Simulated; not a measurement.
Li2S with Te replacing S — gradients around a point defect

Defect: Te replacing S, neutral cell, 24 atoms; a supercell of Li2S (antifluorite type, Fm-3m) built from a computed structure from the Materials Project (it need not be an observed phase), with the ions relaxed around the defect (PBE).

Space group Fm-3m (No. 225); a = 11.3407 Å.

```
site  Wyckoff  site symmetry       x       y       z
 Li1      32f            .3m  0.3760  0.3760  0.3760
 Li4      32f            .3m  0.8680  0.6320  0.6320
  Te       4a           m-3m  0.0000  0.0000  0.0000
 S18      24d           m.mm  0.2500  0.2500  0.0000
 S24       4b           m-3m  0.5000  0.5000  0.5000
```

One atom of each set is listed; the run and its k-mesh use a cell of 24 atoms with edges of 8.02, 8.02, 8.02 Å.

Method: Kohn–Sham DFT, r2SCAN, plane waves and PAW, scalar-relativistic, 500 eV cutoff, Γ-centred 3×3×3 k-points, Fermi–Dirac smearing 0.01 eV.

C_Q = eQV_zz/h, which is 24.18 MHz for Q = 1 b and V_zz = 10²¹ V/m²; η = (V_xx − V_yy)/V_zz.

Moments used: Q(7Li) = -40.10 mb; Q(33S) = -69.40 mb. A dash for C_Q marks nuclei without such a moment.

Question: What gradients do the nuclei at and around the defect feel?

Answer: The run is not spin-polarised.

| site | atoms alike | distance (Å) | to the next image (Å) | V_zz (10²¹ V/m²) | η | C_Q (MHz) |
| --- | --- | --- | --- | --- | --- | --- |
| Te | 1 | 0.00 | 8.02 | 0.00 | – | – |
| Li4 | 8 | 2.59 | 6.09 | 0.045 | 0.00 | -0.044 |
| S18 | 6 | 4.01 | 4.01 | -1.85 | 0.37 | 3.10 |
| Li1 | 8 | 4.71 | 4.71 | 0.005 | 0.00 | -0.005 |
| S24 | 1 | 5.67 | 5.67 | 0.00 | – | 0 |

In the pure host every site is cubic and has no gradient, so all of these come from the defect and its images; values under about 0.05 can also be noise of the relaxation.

The impurity has 8 Li at 2.59 Å.

The defect repeats with the cell of 24 atoms, so it feels its images. S18, Li1 and S24 lie about as near to a second image as to the first, so V_zz and η there (zeros too) aren't those beside a lone defect. The relaxation keeps the site symmetry m-3m of the start, so the impurity can't leave its site; a start off the site could end lower. Without spin–orbit coupling the gradients at and beside Te can be off by some per cent, at some sites by more.

Timing: the run behind this (24 atoms in its input) needed 34 s on one thread of Arm Neoverse V1. Command: `dft run input.yaml --threads 1 --pin off --max-ram 2560MiB --backend cpu --events-out ev --progress --plain --runs-dir out`. The machine was shared, and the program was a development build.
